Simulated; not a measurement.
## Property card for TiGe

Theory: DFT PBE, scalar-relativistic, plane waves, PAW.

Settings: cutoff 420 eV, Γ-centred mesh 18×18×18 on the computed 2-atom cell, Gaussian smearing of 0.10 eV; no spin polarisation.

The structure is relaxed at this level of theory with its symmetry kept, and needn't be the ground state of this composition.

```cif
data_structure
_symmetry_space_group_name_H-M 'P 1'
_symmetry_Int_Tables_number 1
_cell_length_a 3.6718
_cell_length_b 3.6718
_cell_length_c 3.6718
_cell_angle_alpha 60.000
_cell_angle_beta 60.000
_cell_angle_gamma 60.000
_cell_volume 35.00
loop_
_atom_site_label
_atom_site_type_symbol
_atom_site_fract_x
_atom_site_fract_y
_atom_site_fract_z
_atom_site_occupancy
Ti1 Ti 0.00000 0.00000 0.00000 1
Ge1 Ge 0.50000 0.50000 0.50000 1
```

| Item | Value |
| --- | --- |
| Space group | Fm-3m (No. 225) |
| Volume per atom | 17.50 Å³ |
| Formation energy from the elements' standard states (uncorrected) | -0.477 eV/atom |
| Kohn–Sham band gap | none (metal) |
| Density of states at the Fermi level | 0.5 states/eV per cell |
| Orbital (Löwdin) character within 0.5 eV of the Fermi level | Ti 3d 72 %, Ge 4p 25 % |
| Bader charge by site (e) | Ti (1 in the cell) 1.24, Ge (1 in the cell) -1.24 |

The cell was found from a structure generator's guess, not taken from experiment. Löwdin shares on free-atom orbitals overweight diffuse shells.

Wall-clock times with 2 atoms in the input, where recorded: PBE cell relaxation, 12 s; PBE single point, 17 s. They ran on one thread of Intel Xeon 6975P-C (Granite Rapids). Launch command: `dft run input.yaml --threads 1 --pin off --max-ram 2560MiB --backend cpu --events-out ev --progress --plain --runs-dir out`. This isn't a like-for-like benchmark. The hosts were shared, and the program was a development build.
